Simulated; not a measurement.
Level of theory: DFT PBE, scalar-relativistic, plane waves, PAW. All cells share a 420 eV cutoff and Γ-centred k meshes spaced about 0.3 Å⁻¹ or finer (0.25 for metals, 2π included). Collinear spin in cells that started with moments and kept them past the coarse steps, no spin elsewhere.

All energies are static (0 K, no zero-point motion). All come from trial cells, and lower structures may exist.

Task: Order these relaxed structures of Mg₃TiCu₄ by energy, lowest first, with the energy over the lowest of them.
A. Space group P4/mmm (No. 123), tetragonal, a = 6.339 Å, c = 3.086 Å. Around Mg on a site of symmetry 4/mmm lie 8 Cu at 2.83 Å and 6 Mg at 3.09–3.17 Å; Mg on a site of symmetry mmm is surrounded by 8 Cu at 2.72 Å, 4 Mg at 3.09–3.17 Å and 2 Ti at 3.17 Å; around Ti lie 8 Cu at 2.62 Å, 2 Ti at 3.09 Å and 4 Mg at 3.17 Å; Cu has 2 Ti at 2.62 Å, 6 Mg at 2.72–2.83 Å, 4 Cu at 2.99–3.09 Å and 2 Cu at 3.35 Å.
B. Space group Im-3m (No. 229), cubic, a = 6.275 Å. Around Mg lie 8 Cu at 2.72 Å, 2 Ti at 3.14 Å and 4 Mg at 3.14 Å; Ti has 8 Cu at 2.72 Å and 6 Mg at 3.14 Å; Cu has 2 Ti at 2.72 Å, 6 Mg at 2.72 Å and 6 Cu at 3.14 Å.
C. Space group P-6m2 (No. 187), hexagonal, a = 4.148 Å, c = 9.531 Å. Mg on a site of symmetry -6m2 has 6 Cu at 2.68 Å; Mg on a site of symmetry 3m has 6 Cu at 2.65–2.71 Å and 3 Ti at 3.32 Å; Ti is surrounded by 6 Cu at 2.67 Å and 6 Mg at 3.32 Å; Cu on its first site has 2 Cu at 2.36–2.39 Å, 3 Mg at 2.65 Å and 3 Ti at 2.67 Å; 1 more site not described.

Result: A (0 meV/atom), B (62 meV/atom), C (229 meV/atom). Forms: A P4/mmm, no spin; B Im-3m, moments up to 1.0 μB; C P-6m2, moments up to 0.6 μB. Counting all near atoms (those within 1.25 times the shortest distance at each site; a plus sign parts nearer from farther groups; a slash parts the counts of unlike sites): A has Mg 14/8+6, Ti 8+6, Cu 12; B has Mg 8+6, Ti 8+6, Cu 8+6; C has Mg 6, Ti 6+6, Cu 2+6.

The magnetic state reached may not be the lowest. With atoms moved at random, P4/mmm came back. Without a clear test, and held by symmetry: Im-3m and P-6m2.

Some structure types and database cells were kept out of the candidates from the start, so a known form may be missing.

Cost: 6 of the runs behind this (PBE cell relaxation; inputs of 8 atoms) took 24 s to 16 min of wall time each (median 3 min), on one thread of Arm Neoverse V1. Launch command: `dft run input.yaml --threads 1 --pin off --max-ram 2560MiB --backend cpu --events-out ev --progress --plain --runs-dir out`. The hosts were shared, and the program was a development build.
